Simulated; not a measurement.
## Structure optimisation: potassium, dhcp

These are results of DFT, revPBE, plane waves (420 eV) with PAW, scalar-relativistic, not measurements. The PAW files were generated under PBE, with cores re-solved for the functional.

k-point mesh 8×8×2, Fermi-Dirac smearing 0.1 eV, no spin polarisation. Cell and atoms relax.

Starting structure:

```yaml
crystal:
  lattice:
    - [4.6549393048, 0.0, 0.0]
    - [-2.3274696524, 4.031295691, 0.0]
    - [0.0, 0.0, 15.2030317694]
  atoms:
    - { symbol: K, position: [0.0, 0.0, 0.0] }
    - { symbol: K, position: [0.0, 0.0, 0.5] }
    - { symbol: K, position: [0.3333333333, 0.6666666667, 0.25] }
    - { symbol: K, position: [0.6666666667, 0.3333333333, 0.75] }
hamiltonian:
  xc: revpbe
  pseudopotentials:
    kind: paw
    paw:
      K: "pseudopotentials/K.paw"
basis:
  ecutwfc: 420
  fft_grid_basis: typed
kpoints:
  mp_grid: { grid: [8, 8, 2], shift: [0, 0, 0] }
magnetization:
  spin_polarized: false
scf:
  occupations: { method: fermi_dirac, width: 0.1 }
relax:
  max_steps: 60
  f_tol: 0.01
  cell: {}
```

Question: What cell does the relaxation end in?

Answer: P6_3/mmc with a = 4.838 Å, c = 15.789 Å (c/a = 3.263); 80.02 Å³ per atom against 71.32 at the start (12.2 %).

Question: How much energy does the relaxation gain?

Answer: 11.2 meV per atom.

Path of the relaxation (the plane waves are chosen anew near the end, which can shift the energy a little):

```csv
step,E − E(final) (meV/atom),V (Å³/atom),P (GPa),max force (eV/Å)
0,11.19,71.323,0.44,0.000
1,8.31,72.451,0.37,0.000
2,0.18,79.059,0.04,0.000
3,0.03,80.025,0.01,0.000
4,0.00,80.025,0.01,0.000
```

Cost: the revPBE relaxation behind this (4 atoms in its input) took 12 s on 2 threads of Arm Neoverse V2. The command was `dft run input.yaml --threads 2 --pin off --max-ram 5120MiB --backend cpu --events-out ev --progress --plain --runs-dir out`. The host was shared with other jobs. The program was a development build.
